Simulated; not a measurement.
**ZrSSe: the cell at several levels of theory**

One table from this session's results is given with a row withheld; the runs are named, their logs left out.

Code: an electronic-structure code. PAW datasets, plane waves, zero pressure. The calculation is spin-unpolarised, and the structure need not be a phase that has been made.

## Starting point

The sheet's in-plane cell has a = 3.756 Å, b = 3.756 Å (γ = 120.0°), and its outermost atoms lie 3.67 Å apart along the normal. Near Zr stand 3 S at 2.84 Å and 3 Se at 2.84 Å; near S stand 3 Zr at 2.84 Å; near Se stand 3 Zr at 2.84 Å.

Structure file:

```
Zr S Se
1.0
     3.75580    0.00000    0.00000
    -1.87790    3.25261    0.00000
     0.00000    0.00000   18.00000
Zr S Se
1 1 1
Direct
  0.33333 0.66667 0.50000
  0.66667 0.33333 0.60186
  0.66667 0.33333 0.39814
```
Periodic in the plane only; c spans the vacuum.

The first run:

input.yaml

```yaml
crystal:
  lattice:
    - [3.755795765, 0.0, 0.0]
    - [-1.8778978825, 3.2526145439, 0.0]
    - [0.0, 0.0, 18.0]
  atoms:
    - { symbol: Zr, position: [0.3333333333, 0.6666666667, 0.5] }
    - { symbol: S, position: [0.6666666667, 0.3333333333, 0.6018632272] }
    - { symbol: Se, position: [0.6666666667, 0.3333333333, 0.3981367728] }
  periodic: [true, true, false]
kpoints:
  mp_grid: { grid: [12, 12, 1] }
hamiltonian:
  xc: pbe
scf:
  occupations: { method: fermi_dirac, width: 0.02 }
relax:
  f_tol: 0.005
  cell: {}
```

Command:

```bash
> dft run input.yaml --threads 4 --pin off --max-ram 5529MiB --backend cpu --events-out ev --progress --plain --runs-dir out
```

Among the steps run: Relaxing with PBE; r2SCAN: cell and atoms; Relaxing with PBEsol; LDA: cell and atoms; HSE06: cell and atoms.

One of the session's tables, all rows but one given; the rest of the session is left out.

It belongs to the step «The cells side by side». 

```
 level  a (Å)  area (Å²/atom)
   PBE  3.640           3.825
r2SCAN      ?               ?
PBEsol  3.585           3.710
   LDA  3.554           3.646
 HSE06  3.631           3.807
```

**Question.** Estimate the row for r2SCAN.

As computed: a (Å): 3.643; area (Å²/atom): 3.832. In the column «a (Å)» it is the highest.

What this shows: From the start to the first minimum the area moved by -6.1 %. The area runs from LDA (least) to r2SCAN (most), a spread of 5.1 %, or 2.5 % in length if all axes shared it alike. LDA's area lies 4.7 % below PBE's. The meshes differ: PBE 12×12×1, r2SCAN 12×12×1, PBEsol 12×12×1, LDA 12×12×1, HSE06 6×6×1.

Limits of these values: Warnings in the runs' records: slab cell height set.

Wall time of the runs with 3 atoms in the input: PBEsol relaxation, 22 s; LDA relaxation, 24 s; PBE relaxation, 25 s; r2SCAN relaxation, 44 s; HSE06 relaxation, 5.8 min. They ran on 4 threads of Arm Neoverse V1. The times give a sense of scale, and aren't a controlled comparison. The hosts were shared, and the program was a development build.
